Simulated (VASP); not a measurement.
# CeO (R-3m) in VASP: notebook

The runs below take CeO through single point, with PBE.

Program: VASP 6.6.1. These are calculated values, not measurements. Logs are shortened: lines on timing, memory, paths and dates and some standing lists are left out, and cuts for length are marked.

### Step 1. Starting point

The structure is trigonal, space group R-3m (No. 166). Conventional cell: a = 2.464 Å, b = 2.464 Å, c = 11.791 Å, α = 90.00°, β = 90.00°, γ = 120.00°. Ce (site symmetry -3m) is surrounded by 6 O at 2.43 Å and 6 Ce at 2.46 Å. O (site symmetry -3m) is surrounded by 6 Ce at 2.43 Å and 6 O at 2.46 Å.

The cell comes from a database or a generator and needn't be the stable form of this composition.

### Step 2. Single point, PBE, collinear spin, ferromagnetic start

The input, INCAR:

```
PREC = Accurate ; ENCUT = 520
EDIFF = 1E-6 ; ISMEAR = 0
SIGMA = 0.05 ; LREAL = F
LASPH = T ; NELM = 100
ALGO = Normal ; ISIF = 2
LWAVE = F ; LCHARG = F
ISPIN = 2 ; MAGMOM = 1 0
LORBIT = 11 ; NUPDOWN = 2
LMAXMIX = 6 ; GGA = PE
```

The input, KPOINTS:

```
Automatic mesh
0
Gamma
  9 9 9
```

The input, POSCAR:

```
CeO
1.0
    1.2318552300      0.7112119500      3.9303922000
   -1.2318552300      0.7112119500      3.9303922000
    0.0000000000     -1.4224239000      3.9303922000
Ce O
1 1
Direct
    0.5000000000      0.5000000000      0.5000000000
    0.0000000000      0.0000000000      0.0000000000
```

Potentials or basis: VASP PAW PBE potentials, release 64 (Ce, O).

Started as:

```sh
$ cat potpaw_PBE.64/Ce/POTCAR potpaw_PBE.64/O/POTCAR > POTCAR
$ mpirun -np 1 vasp_std > vasp.out
```

OUTCAR:

```text
PREC = Accurate
   ENCUT = 520
   EDIFF = 1E-6
   ISMEAR = 0
   LREAL = F
   LASPH = T
   NELM = 100
   ISIF = 2
   ISPIN = 2
   LORBIT = 11
   NUPDOWN = 2
   GGA = PE

 ion  position               nearest neighbor table
   1  0.500  0.500  0.500-   2 2.43   2 2.43   2 2.43   2 2.43   2 2.43   2 2.43
   2  0.000  0.000  0.000-   1 2.43   1 2.43   1 2.43   1 2.43   1 2.43   1 2.43

  LATTYP: Found a trigonal (rhomboedric) cell.
 ALAT       =     4.1798651403
 COS(alpha) =     0.8262900079

  Lattice vectors:

 A1 = (   1.2318552300,   0.7112119500,   3.9303922000)
 A2 = (  -1.2318552300,   0.7112119500,   3.9303922000)
 A3 = (   0.0000000000,  -1.4224239000,   3.9303922000)

Analysis of symmetry for initial positions (statically):
=====================================================================
 Subroutine PRICEL returns:
 Original cell was already a primitive cell.

 Routine SETGRP: Setting up the symmetry group for a
 trigonal (rhombohedral) supercell.

 Subroutine GETGRP returns: Found 12 space group operations
 (whereof 12 operations were pure point group operations)
 out of a pool of 12 trial point group operations.

The static configuration has the point symmetry D_3d.

Analysis of symmetry for dynamics (positions and initial velocities):
=====================================================================
 Subroutine PRICEL returns:
 Original cell was already a primitive cell.

 Routine SETGRP: Setting up the symmetry group for a
 trigonal (rhombohedral) supercell.

 Subroutine GETGRP returns: Found 12 space group operations
 (whereof 12 operations were pure point group operations)
 out of a pool of 12 trial point group operations.

The dynamic configuration has the point symmetry D_3d.

Analysis of structural, dynamic, and magnetic symmetry:
=====================================================================
 Subroutine PRICEL returns:
 Original cell was already a primitive cell.

 Routine SETGRP: Setting up the symmetry group for a
 trigonal (rhombohedral) supercell.

 Subroutine GETGRP returns: Found 12 space group operations
 (whereof 12 operations were pure point group operations)
 out of a pool of 12 trial point group operations.

The overall configuration has the point symmetry D_3d.

 Subroutine INISYM returns: Found 12 space group operations
 (whereof 12 operations are pure point group operations),
 and found     1 'primitive' translations

----------------------------------------------------------------------------------------

                                     Primitive cell

  volume of cell :      20.6607

  direct lattice vectors                    reciprocal lattice vectors
     1.231855230  0.711211950  3.930392200     0.405891851  0.234341769  0.084809178
    -1.231855230  0.711211950  3.930392200    -0.405891851  0.234341769  0.084809178
     0.000000000 -1.422423900  3.930392200     0.000000000 -0.468683538  0.084809178

  length of vectors
     4.179865140  4.179865140  4.179865141     0.476294926  0.476294926  0.476294925

  position of ions in fractional coordinates (direct lattice)
     0.500000000  0.500000000  0.500000000
     0.000000000  0.000000000  0.000000000

  ion indices of the primitive-cell ions
   primitive index   ion index
                 1           1
                 2           2

----------------------------------------------------------------------------------------

 KPOINTS: Automatic mesh

Automatic generation of k-mesh.
 Grid dimensions read from file:
 generate k-points for:    9    9    9

 Generating k-lattice:

  Cartesian coordinates                     Fractional coordinates (reciprocal lattice)
     0.045099095  0.026037974  0.009423242     0.111111111  0.000000000  0.000000000
    -0.045099095  0.026037974  0.009423242     0.000000000  0.111111111  0.000000000
     0.000000000 -0.052075949  0.009423242     0.000000000  0.000000000  0.111111111

  Length of vectors
     0.052921658  0.052921658  0.052921658

  Shift w.r.t. Gamma in fractional coordinates (k-lattice)
     0.000000000  0.000000000  0.000000000

[... 42 lines left out ...]
   ISTART =      0    job   : 0-new  1-cont  2-samecut
   ICHARG =      2    charge: 1-file 2-atom 10-const
   ISPIN  =      2    spin polarized calculation?
   LNONCOLLINEAR =      F non collinear calculations
   LSORBIT =      F    spin-orbit coupling
   LASPH  =      T    aspherical Exc in radial PAW
   ENCUT  =  520.0 eV  38.22 Ry    6.18 a.u.   7.77  7.77  7.77*2*pi/ulx,y,z
   NELM   =    100;   NELMIN=  2; NELMDL= -5     # of ELM steps
   EDIFF  = 0.1E-05   stopping-criterion for ELM
   LREAL  =      F    real-space projection
   EDIFFG = 0.1E-04   stopping-criterion for IOM
   NSW    =      0    number of steps for IOM
   IBRION =     -1    ionic relax: 0-MD 1-quasi-New 2-CG
   NFREE  =      0    steps in history (QN), initial steepest desc. (CG)
   ISIF   =      2    stress and relaxation
   ISYM   =      2    0-nonsym 1-usesym 2-fastsym
   POTIM  = 0.5000    time-step for ionic-motion
   TEBEG  =    0.0;   TEEND  =   0.0 temperature during run
   PSTRESS=    0.0 pullay stress
   NELECT =      18.0000    total number of electrons
   NUPDOWN=       2.0000    fix difference up-down
   EMIN   =  10.00;   EMAX   =-10.00  energy-range for DOS
   EFERMI =   0.00;   METHOD = LEGACY
   ISMEAR =     0;   SIGMA  =   0.05  broadening in eV -4-tet -1-fermi 0-gaus
   EFERMI_NEDOS =   21; number of points for ismear=-14 and -15
   IALGO  =     38    algorithm
   IMIX   =      4    mixing-type and parameters
     AMIX     =   0.40;   BMIX     =  1.00
     AMIX_MAG =   1.60;   BMIX_MAG =  1.00
  volume/ion in A,a.u.               =      10.33        69.71
  Fermi-wavevector in a.u.,A,eV,Ry     =   1.563569  2.954717 33.262815  2.444748
  Thomas-Fermi vector in A             =   2.666321
   LORBIT       =     11    0 simple, 1 ext, 2 COOP (PROOUT), +10 PAW based schemes
   GGA     = PE    functional components
   LHFCALC =     F    Hartree Fock is set to
   AEXX    =    0.0000 exact exchange contribution
   IVDW    =     0    specifies the selected vdW correction
   LEPSILON=     F    determine dielectric tensor
   LRPA    =     F    only Hartree local field effects (RPA)
 spin polarized calculation
 Gauss-broadening in eV      SIGMA  =   0.05
  energy-cutoff  :      520.00
  volume of cell :       20.66
 maximum number of plane-waves:       573
   NGX = 15   NGY = 15   NGZ = 15

 number of electron      17.9999998 magnetization       2.0000008

 Free energy of the ion-electron system (eV)
  ---------------------------------------------------
  ext. energy  EPLUGINS =         0.00000000
  ---------------------------------------------------
  free energy    TOTEN  =        -8.65957614 eV

  energy without entropy =       -8.65726713  energy(sigma->0) =       -8.65842164

 E-fermi :  12.6805     XC(G=0): -14.0371

 val. band max:       14.5770262217   @ k =  -0.2222   0.2222   0.0000
 cond. band min:      12.7217202810   @ k =  -0.1111   0.1111   0.0000
 fundamental gap:     -1.8553059407
 Fermi energy:        14.5808406276

 spin component 1

 k-point     1 :       0.0000    0.0000    0.0000
  band No.  band energies     occupation
      1     -24.4137      1.00000
      2      -6.2941      1.00000
      3      -6.2133      1.00000
      4       3.5114      1.00000
      5       3.5114      1.00000
      6      10.9549      1.00000
      7      12.5677      1.00000
      8      12.5677      1.00000
      9      12.5906      1.00000
     10      14.7801      0.00000
     11      15.4277      0.00000
     12      15.7689      0.00000
     13      15.7689      0.00000
     14      17.0120      0.00000
[... 379 lines left out ...]
      3      -4.9432      1.00000
      4      -2.6538      1.00000
      5      -0.7022      1.00000
      6       8.0335      1.00000
      7       9.9295      1.00000
      8      10.2799      1.00000
      9      11.7664      1.00000
     10      12.9626      1.00000
     11      14.3931      1.00000
     12      15.5022      0.00000
     13      16.3559      0.00000
     14      16.8887      0.00000

 [... further k-points ...]

 spin component 2

 k-point     1 :       0.0000    0.0000    0.0000
  band No.  band energies     occupation
      1     -23.5686      1.00000
      2      -5.7453      1.00000
      3      -5.5652      1.00000
      4       4.2675      1.00000
      5       4.2675      1.00000
      6      11.5041      1.00000
      7      13.2420      0.00000
      8      13.2420      0.00000
      9      13.2834      0.00000
     10      15.6423      0.00000
     11      16.2534      0.00000
     12      16.6085      0.00000
     13      16.6085      0.00000
     14      17.7834      0.00000
[... 379 lines left out ...]
      3      -4.4296      1.00000
      4      -1.9955      1.00000
      5       0.1042      1.00000
      6       8.5236      1.00000
      7      10.6289      1.00000
      8      11.0820      1.00000
      9      12.3957      1.00000
     10      13.8560      0.00000
     11      15.2721      0.00000
     12      16.2929      0.00000
     13      16.9786      0.00000
     14      17.6284      0.00000

 [... further k-points ...]

------------------------ aborting loop because EDIFF is reached ----------------------------------------

  FORCE on cell =-STRESS in cart. coord.  units (eV):
  Direction    XX          YY          ZZ          XY          YZ          ZX
  --------------------------------------------------------------------------------------
  -------------------------------------------------------------------------------------
  Total       26.4869337     26.4869338      0.2638578      0.0000000     -0.0000000      0.0000000
  in kB     2053.9809490   2053.9809568     20.4613678      0.0000000     -0.0000000      0.0000000
  external PRESSURE =    1376.1410912 kB  Pullay stress =       0.0000000 kB

 VOLUME and BASIS-vectors are now :
 -----------------------------------------------------------------------------
  energy-cutoff  :      520.00
  volume of cell :       20.66
      direct lattice vectors                 reciprocal lattice vectors
     1.231855230  0.711211950  3.930392200     0.405891851  0.234341769  0.084809178
    -1.231855230  0.711211950  3.930392200    -0.405891851  0.234341769  0.084809178
     0.000000000 -1.422423900  3.930392200     0.000000000 -0.468683538  0.084809178

 POSITION                                       TOTAL-FORCE (eV/Angst)
 -----------------------------------------------------------------------------------
      0.00000      0.00000      5.89559         0.000000     -0.000000      0.000000
      0.00000      0.00000      0.00000        -0.000000      0.000000      0.000000
 -----------------------------------------------------------------------------------
    total drift:                               -0.000000     -0.000000      0.000000

  FREE ENERGIE OF THE ION-ELECTRON SYSTEM (eV)
  ---------------------------------------------------
  free  energy   TOTEN  =        -8.6595761409 eV

  energy  without entropy=       -8.6572671327  energy(sigma->0) =       -8.65842164

 total charge

# of ion       s       p       d       f       tot
--------------------------------------------------
    1        2.103   5.676   1.985   1.909  11.673
    2        1.594   3.395   0.000   0.000   4.989
--------------------------------------------------
tot          3.697   9.070   1.985   1.909  16.662

 magnetization (x)

# of ion       s       p       d       f       tot
--------------------------------------------------
    1        0.024   0.034   0.564   1.162   1.783
    2        0.016   0.246   0.000   0.000   0.263
--------------------------------------------------
tot          0.040   0.280   0.564   1.162   2.046
```

It took 64 s on 1 thread of Intel Xeon Platinum 8559C (Emerald Rapids), shared host; peak memory 0.25 GiB.

Results:

```
Free energy                                           : -8.6596 eV
Pressure                                              : 137.6 GPa
Net moment                                            : 2.00 μB per cell
Site moments                                          : Ce +1.78; O +0.26 μB
Valence electrons inside the program's atomic spheres : Ce 11.67; O 4.99
```

Stress tensor (GPa, compression positive):
```
205.40   0.00   0.00
  0.00 205.40   0.00
  0.00   0.00   2.05
```

Caveat: the magnetic or orbital state may not be the lowest; the pressure on the cell as given is tens of GPa; spin-orbit coupling is left out, which moves the levels of the heavy elements; the total moment is fixed, so each spin has its own Fermi level; without U or exact exchange the f levels are misplaced, which can close gaps and shift moments and volumes. The state reached can hang on the start; a lower one may exist.

### Step 3. Single point, PBE, collinear spin, antiferromagnetic start

The input, INCAR:

```
SYSTEM = CeO
ALGO = Normal
EDIFF = 1E-6
ENCUT = 520
GGA = PE
ISIF = 2
ISMEAR = -1
ISPIN = 2
LASPH = .TRUE.
LCHARG = .FALSE.
LMAXMIX = 6
LORBIT = 11
LREAL = .FALSE.
LWAVE = .FALSE.
MAGMOM = 1 -1 0 0
NBANDS = 30
NELM = 150
PREC = Accurate
SIGMA = 0.05
```

The input, KPOINTS:

```
k-points
0
G
  7 11 12
  0 0 0
```

The input, POSCAR:

```
CeO
1.0
    0.0000000000      1.4224239000      7.8607844000
   -2.4637104600      0.0000000000      0.0000000000
    0.0000000000     -1.4224239000      3.9303922000
Ce O
2 2
Direct
    0.5000000000      0.0000000000      0.5000000000
    0.0000000000      0.5000000000      0.5000000000
    0.0000000000      0.0000000000      0.0000000000
    0.5000000000      0.5000000000      0.0000000000
```

Potentials or basis: VASP PAW PBE potentials, release 64 (Ce, O).

Started as:

```sh
$ cat potpaw_PBE.64/Ce/POTCAR potpaw_PBE.64/O/POTCAR > POTCAR
$ mpirun -np 1 vasp_std > vasp.out
```

OUTCAR:

```text
SYSTEM = CeO
   EDIFF = 1E-6
   ENCUT = 520
   GGA = PE
   ISIF = 2
   ISMEAR = -1
   ISPIN = 2
   LASPH = .TRUE.
   LORBIT = 11
   LREAL = .FALSE.
   NELM = 150
   PREC = Accurate

 ion  position               nearest neighbor table
   1  0.500  0.000  0.500-   4 2.43   4 2.43   4 2.43   4 2.43   3 2.43   3 2.43   2 2.46   2 2.46
                             2 2.46   2 2.46
   2  0.000  0.500  0.500-   3 2.43   3 2.43   3 2.43   3 2.43   4 2.43   4 2.43   1 2.46   1 2.46
                             1 2.46   1 2.46
   3  0.000  0.000  0.000-   2 2.43   2 2.43   2 2.43   2 2.43   1 2.43   1 2.43
   4  0.500  0.500  0.000-   1 2.43   1 2.43   1 2.43   1 2.43   2 2.43   2 2.43

  LATTYP: Found a simple monoclinic cell.
 ALAT       =     4.1798651410
 B/A-ratio  =     0.5894234328
 C/A-ratio  =     1.0209113347
 COS(beta)  =    -0.3403037782

  Lattice vectors:

 A1 = (   0.0000000000,  -1.4224239000,   3.9303922000)
[... 1828 lines left out ...]
  Direction    XX          YY          ZZ          XY          YZ          ZX
  --------------------------------------------------------------------------------------
  -------------------------------------------------------------------------------------
  Total       55.8480454     54.7301093     -9.6818384      0.0000000      0.0296158      0.0000000
  in kB     2165.4228151   2122.0765486   -375.3985230      0.0000000      1.1483091      0.0000000
  external PRESSURE =    1304.0336136 kB  Pullay stress =       0.0000000 kB

 VOLUME and BASIS-vectors are now :
 -----------------------------------------------------------------------------
  energy-cutoff  :      520.00
  volume of cell :       41.32
      direct lattice vectors                 reciprocal lattice vectors
     0.000000000  1.422423900  7.860784400     0.000000000  0.234341769  0.084809178
    -2.463710460  0.000000000  0.000000000    -0.405891851  0.000000000  0.000000000
     0.000000000 -1.422423900  3.930392200     0.000000000 -0.468683538  0.084809178

 POSITION                                       TOTAL-FORCE (eV/Angst)
 -----------------------------------------------------------------------------------
      0.00000      0.00000      5.89559        -0.000000     -0.000000      0.000000
     -1.23186     -0.71121      1.96520        -0.000000     -0.000000     -0.000000
      0.00000      0.00000      0.00000        -0.000000      0.000000     -0.000000
     -1.23186      0.71121      3.93039         0.000000     -0.000000     -0.000000
 -----------------------------------------------------------------------------------
    total drift:                               -0.000000      0.000000      0.000000

  FREE ENERGIE OF THE ION-ELECTRON SYSTEM (eV)
  ---------------------------------------------------
  free  energy   TOTEN  =       -19.5925259053 eV

  energy  without entropy=      -19.5629295526  energy(sigma->0) =      -19.57772773

 total charge

# of ion       s       p       d       f       tot
--------------------------------------------------
    1        2.091   5.684   2.138   1.711  11.624
    2        2.091   5.684   2.138   1.711  11.624
    3        1.588   3.419   0.000   0.000   5.006
    4        1.588   3.419   0.000   0.000   5.006
--------------------------------------------------
tot          7.357  18.206   4.276   3.422  33.260

 magnetization (x)

# of ion       s       p       d       f       tot
--------------------------------------------------
    1       -0.000  -0.000   0.000  -0.000  -0.000
    2        0.000   0.000  -0.000   0.000   0.000
    3       -0.000   0.000   0.000   0.000   0.000
    4        0.000  -0.000   0.000   0.000  -0.000
--------------------------------------------------
tot          0.000   0.000   0.000   0.000   0.000
```

stdout:

```text
POSCAR found type information on POSCAR CeO
 POSCAR found :  2 types and       4 ions
 scaLAPACK will be used
 LDA part: xc-table for (Slater+PW92), standard interpolation
 POSCAR, INCAR and KPOINTS ok, starting setup
 FFT: planning ... GRIDC
 FFT: planning ... GRID_SOFT
 FFT: planning ... GRID
 WAVECAR not read
 entering main loop
```

It took 11 min on 1 thread of Intel Xeon 6975P-C (Granite Rapids), shared host; peak memory 0.58 GiB.

Results:

| Item | Value |
| --- | --- |
| Free energy | -19.5925 eV |
| Pressure | 130.4 GPa |
| Band gap on the k mesh | none (metal or under the smearing width) |
| Net moment | 0.00 μB per cell |
| Valence electrons inside the program's atomic spheres | Ce 11.62; O 5.01 |

Stress tensor (GPa, compression positive):
```
216.54   0.00   0.00
  0.00 212.21   0.11
  0.00   0.11 -37.54
```

Levels at points of the mesh, in eV from the Fermi level:
Spin up:
| k point | band 15 | band 16 | band 17 | band 18 | band 19 | band 20 | band 21 | band 22 |
| --- | --- | --- | --- | --- | --- | --- | --- | --- |
| (0.00, 0.00, 0.00) | -1.49 | -1.07 | -0.84 | -0.70 | -0.70 | 0.26 | 0.53 | 1.40 |
| (0.00, 0.00, 0.50) | -1.93 | -1.92 | -0.65 | -0.65 | -0.08 | 0.49 | 0.90 | 1.13 |
Spin down:
```tsv
k point	band 15	band 16	band 17	band 18	band 19	band 20	band 21	band 22
(0.00, 0.00, 0.00)	-1.49	-1.07	-0.84	-0.70	-0.70	0.26	0.53	1.40
(0.00, 0.00, 0.50)	-1.93	-1.92	-0.65	-0.65	-0.08	0.49	0.90	1.13
```

Caveat: the magnetic or orbital state may not be the lowest; the pressure on the cell as given is tens of GPa; spin-orbit coupling is left out, which moves the levels of the heavy elements; without U or exact exchange the f levels are misplaced, which can close gaps and shift moments and volumes.
